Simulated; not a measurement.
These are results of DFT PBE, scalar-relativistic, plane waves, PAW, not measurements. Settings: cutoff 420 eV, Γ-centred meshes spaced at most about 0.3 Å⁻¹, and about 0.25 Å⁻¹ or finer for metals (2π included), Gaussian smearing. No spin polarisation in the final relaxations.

All energies are static (0 K, no zero-point motion). All come from trial cells, and lower structures may exist.

Task: These unrelaxed guesses for LiBPt are each relaxed within their symmetry. Order them by the energy at which they end, lowest first.
1.

```
Li B Pt
1.0
     3.52577    0.00000    0.00000
    -1.76289    3.05341    0.00000
     0.00000    0.00000    3.44217
Li B Pt
1 1 1
Direct
  0.00000 0.00000 0.00000
  0.66667 0.33333 0.50000
  0.33333 0.66667 0.50000
```

2.

```
Li B Pt
1.0
     3.38632    0.00000    0.00000
    -1.69316    2.93264    0.00000
     0.00000    0.00000    3.41297
Li B Pt
1 1 1
Cartesian
  0.0000 1.9551 0.0000
  0.0000 1.9551 1.7065
  0.0000 0.0000 1.7065
```

3.

```
Li B Pt
1.0
     2.81253    0.00000    0.00000
     0.00000    2.81253    0.00000
     0.00000    0.00000    3.95076
Li B Pt
1 1 1
Cartesian
  1.4063 1.4063 1.9754
  1.4063 1.4063 0.0000
  0.0000 0.0000 0.0000
```

4.

```
Li B Pt
1.0
     3.51267    0.00000    0.00000
     0.00000    3.51267    0.00000
     0.00000    0.00000    6.28212
Li B Pt
2 2 2
Direct
  0.00000 0.50000 0.17800
  0.50000 0.00000 0.82200
  0.00000 0.50000 0.64600
  0.50000 0.00000 0.35400
  0.00000 0.00000 0.00000
  0.50000 0.50000 0.00000
```

Result: 1 (ends in P-6m2, 0 meV/atom), 4 (ends in P4/nmm, 102 meV/atom), 2 (ends in P-6m2, 122 meV/atom), 3 (ends in P4/mmm, 180 meV/atom).

These runs have no spin–orbit coupling, which can matter for Pt. Cells relaxed within their symmetry can be saddle points. Some candidate types were left out of the draw beforehand, so a known form may be missing.

Cost: 4 of the runs behind this (PBE cell relaxation; inputs of 3 to 6 atoms) needed 24 to 76 s of wall time each, on one thread of Intel Xeon 6975P-C (Granite Rapids). Launch command: `dft run input.yaml --threads 1 --pin off --max-ram 2560MiB --backend cpu --events-out ev --progress --plain --runs-dir out`. The hosts were shared, and the program was a development build.
